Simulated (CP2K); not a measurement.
# How the settings of CP2K move a run on SiGe3

Simulated with CP2K 2026.2. This is a test of settings. The cell was built from a prototype and was relaxed with r2SCAN in plane waves (unnamed code). Not every such cell is a known phase. All runs are without spin polarisation.

It is trigonal, R3m (No. 160); conventional cell a = 3.968 Å, c = 19.402 Å, 22.04 Å³ an atom. Around Si lie 4 Ge at 2.40–2.42 Å; around Ge lie 4 Ge at 2.44–2.46 Å; around Ge lie 3 Si at 2.42 Å and 1 Ge at 2.46 Å; around Ge lie 1 Si at 2.40 Å and 3 Ge at 2.44 Å.

The base run uses PBE in the SZV-MOLOPT-SR basis.

```
&GLOBAL
 PROJECT run
 RUN_TYPE ENERGY_FORCE
 PRINT_LEVEL LOW
&END GLOBAL
&FORCE_EVAL
 METHOD QS
 STRESS_TENSOR ANALYTICAL
 &DFT
  BASIS_SET_FILE_NAME BASIS_MOLOPT
  POTENTIAL_FILE_NAME GTH_POTENTIALS
  &QS
   EXTRAPOLATION USE_GUESS
  &END QS
  &MGRID
   CUTOFF 350
   REL_CUTOFF 50
  &END MGRID
  &XC
   &XC_FUNCTIONAL PBE
   &END XC_FUNCTIONAL
  &END XC
  &KPOINTS
   SCHEME MONKHORST-PACK 5 5 5
   SYMMETRY F
   FULL_GRID F
  &END KPOINTS
  &SCF
   ADDED_MOS 10
   EPS_SCF 1e-6
   MAX_SCF 80
   &DIAGONALIZATION
   &END DIAGONALIZATION
   &MIXING
    METHOD BROYDEN_MIXING
    ALPHA 0.3
   &END MIXING
   &SMEAR
    METHOD FERMI_DIRAC
    ELECTRONIC_TEMPERATURE [K] 232
   &END SMEAR
   &PRINT
    &ITERATION_INFO
    &END ITERATION_INFO
   &END PRINT
  &END SCF
  &PRINT
   &BAND_STRUCTURE
    FILE_NAME bands.bs
    ADDED_MOS 6
    &KPOINT_SET
     UNITS B_VECTOR
     SPECIAL_POINT 0.00000000 0.00000000 0.00000000
     NPOINTS 0
    &END KPOINT_SET
    &KPOINT_SET
     UNITS B_VECTOR
     SPECIAL_POINT -0.50000000 -0.50000000 -0.50000000
     NPOINTS 0
    &END KPOINT_SET
    &KPOINT_SET
     UNITS B_VECTOR
     SPECIAL_POINT -0.50000000 -0.18757844 -0.81242156
     NPOINTS 0
    &END KPOINT_SET
    &KPOINT_SET
     UNITS B_VECTOR
     SPECIAL_POINT -0.18757844 0.18757844 -0.50000000
     NPOINTS 0
    &END KPOINT_SET
    &KPOINT_SET
     UNITS B_VECTOR
     SPECIAL_POINT 0.00000000 0.00000000 -0.50000000
     NPOINTS 0
    &END KPOINT_SET
    &KPOINT_SET
     UNITS B_VECTOR
     SPECIAL_POINT 0.00000000 0.34378922 -0.34378922
     NPOINTS 0
    &END KPOINT_SET
    &KPOINT_SET
     UNITS B_VECTOR
     SPECIAL_POINT -0.34378922 0.00000000 -0.65621078
     NPOINTS 0
    &END KPOINT_SET
    &KPOINT_SET
     UNITS B_VECTOR
     SPECIAL_POINT -0.50000000 0.00000000 -0.50000000
     NPOINTS 0
    &END KPOINT_SET
    &KPOINT_SET
     UNITS B_VECTOR
     SPECIAL_POINT 0.00000000 0.50000000 0.50000000
     NPOINTS 0
    &END KPOINT_SET
   &END BAND_STRUCTURE
  &END PRINT
 &END DFT
 &SUBSYS
  &CELL
   A 6.86092833 0.00000000 0.00000000
   B 5.71361473 3.79828175 0.00000000
   C 5.71361473 1.72586141 3.38354055
  &END CELL
  &COORD
   SCALED
   Si 1.00008564 0.00008564 0.00008564
   Ge 0.50004621 0.50004621 0.50004621
   Ge 0.37340689 0.37340689 0.37340689
   Ge 0.87646126 0.87646126 0.87646126
  &END COORD
  &KIND Si
   BASIS_SET SZV-MOLOPT-SR-GTH
   POTENTIAL GTH-PBE
  &END KIND
  &KIND Ge
   BASIS_SET SZV-MOLOPT-SR-GTH
   POTENTIAL GTH-PBE
  &END KIND
 &END SUBSYS
 &PRINT
  &STRESS_TENSOR
  &END STRESS_TENSOR
  &FORCES
  &END FORCES
 &END PRINT
&END FORCE_EVAL
```

Command: `cp2k.psmp -i run.inp`. It took 7.4 s on 2 threads of Arm Neoverse V1 (shared host), peak memory 0.42 GiB.

It converged with a gap of 1.32 eV and a pressure of 0.43 GPa (positive in compression). Pressures on CP2K's grid carry noise of some tenths of a GPa.

Each further run moved one setting: XC_FUNCTIONAL (functional, with the PBE potentials kept); CUTOFF (density grid cutoff in Ry); EPS_SCF (SCF threshold); KPOINTS (Monkhorst-Pack mesh). Changes are from the base run, which isn't itself converged in every setting; energies of another Hamiltonian, functional, basis or charge aren't compared, and those at a high electronic temperature are mostly its entropy term. CP2K's gap is over the listed points.

```
                      setting  how it ended  gap change (eV)  energy change (meV/atom)  pressure change (GPa)  time (s)
         XC_FUNCTIONAL = OLYP     converged            -0.02                         –                   0.22       6.9
                CUTOFF = 1000     converged             0.00                       0.0                   0.00        26
         XC_FUNCTIONAL = PADE     converged             0.09                         –                  -1.58         6
               EPS_SCF = 1e-4     converged             0.00                       0.0                   0.00       4.9
              KPOINTS = 4x4x4     converged             0.00                      23.4                   0.13       7.1
CUTOFF = 60 (poor on purpose)     converged             0.00                       0.7                  -0.01       5.3
```

CUTOFF = 1000 changes nothing that matters here. EPS_SCF = 1e-4 changes nothing that matters here. CUTOFF = 60 changes nothing that matters here.

The runs are scalar-relativistic, without spin-orbit coupling.
